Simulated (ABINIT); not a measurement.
A calculation with ABINIT 10.8.3 (patched build) of MoP2 (native input, structure typed inline):

The input run.abi:

```
# Pseudopotentials
pp_dirpath "./"
pseudos "Mo.GGA_PBE-JTH.xml, P.GGA_PBE-JTH.xml"

# Structure
acell 3*1.0
rprim
     2.8645224488     1.6538316125    11.2889215123
    -2.8645224488     1.6538316125    11.2889215123
     0.0000000000    -3.3076632250    11.2889215123
ntypat 2
znucl 42 15
natom 3
typat 1 2 2
xred
     0.0000000000     0.0000000000     0.0000000000
     0.7619900000     0.7619900000     0.7619900000
     0.2380100000     0.2380100000     0.2380100000

# Plane-wave basis
ecut 20.0
pawecutdg 40.0
pawxcdev 0

# k points
kptopt 1
ngkpt 10 10 10
nshiftk 1
shiftk 0.0 0.0 0.0

# Exchange and correlation
ixc 11

# Bands and occupations
nband 16
occopt 3
tsmear 0.05 eV

# SCF cycle
nstep 100
tolvrs 1.0e-9

# Output
iomode 3
prtwf 0
prtden 0
prteig 0
prtebands 0
```

Potentials or basis: JTH PAW PBE v2.0.

Command:

```sh
$ abinit run.abi > log 2>&1
```

The cell was built by a generator and needn't be a form met in nature.

Q: Write the same calculation in another form: ASE script, structure typed inline.

A: As run:

Contents of run.py:

```python
import json, os
import numpy as np
from ase.units import GPa
from ase.calculators.abinit import Abinit, AbinitProfile
from ase import Atoms

atoms = Atoms(['Mo', 'P', 'P'],
              cell=[[1.51584, 0.87517, 5.97384], [-1.51584, 0.87517, 5.97384], [0.0, -1.75034, 5.97384]],
              scaled_positions=[[0.0, 0.0, 0.0], [0.76199, 0.76199, 0.76199], [0.23801, 0.23801, 0.23801]],
              pbc=True)

profile = AbinitProfile(command='abinit', pp_paths=[os.path.abspath('pseudos')])
params = dict(
    pps='pawxml', xc='PBE',
    ecut=544.2277,
    pawecutdg=1088.4554,
    pawxcdev=0,
    kptopt=1,
    ngkpt=[10, 10, 10],
    nshiftk=1,
    shiftk=[0.0, 0.0, 0.0],
    ixc=11,
    nband=16,
    occopt=3,
    tsmear=0.05,
    nstep=100,
    tolvrs=1e-09,
    prtwf=0,
    prtden=0,
)

atoms.calc = Abinit(profile=profile, directory='run', **params)
energy = atoms.get_potential_energy()
forces = atoms.get_forces()
stress = atoms.get_stress()
print(f'energy {energy:.6f} eV')
print('forces (eV/A)')
print(np.round(forces, 5))
print('stress (GPa, Voigt, tension positive)', np.round(stress / GPa, 4))
json.dump(dict(energy=energy, forces=forces.tolist(), stress=stress.tolist(), cell=atoms.cell.tolist(), frac=atoms.get_scaled_positions(wrap=False).tolist()), open('results.json', 'w'))
```

Potentials or basis: JTH PAW PBE v2.0.

Launch:

```bash
$ python run.py
```

Both were run:

|  | native input, structure typed inline | ASE script, structure typed inline |
| --- | --- | --- |
| Pressure | 5.7 GPa | 5.7 GPa |
| Largest force | 0.030 eV/Å | 0.030 eV/Å |
| Band gap on the k mesh | none (metal or under the smearing width) | none (metal or under the smearing width) |
| Valence electrons inside the program's atomic spheres | Mo 11.39; P 1.56 | Mo 11.39; P 1.56 |

Keys that steer only the numerical path or the files written may differ.

Run times: two timed runs behind this (PBE single point; inputs of 3 atoms) took 4.1 min of wall time each, on one thread of Arm Neoverse V1. The hosts were shared with other jobs.
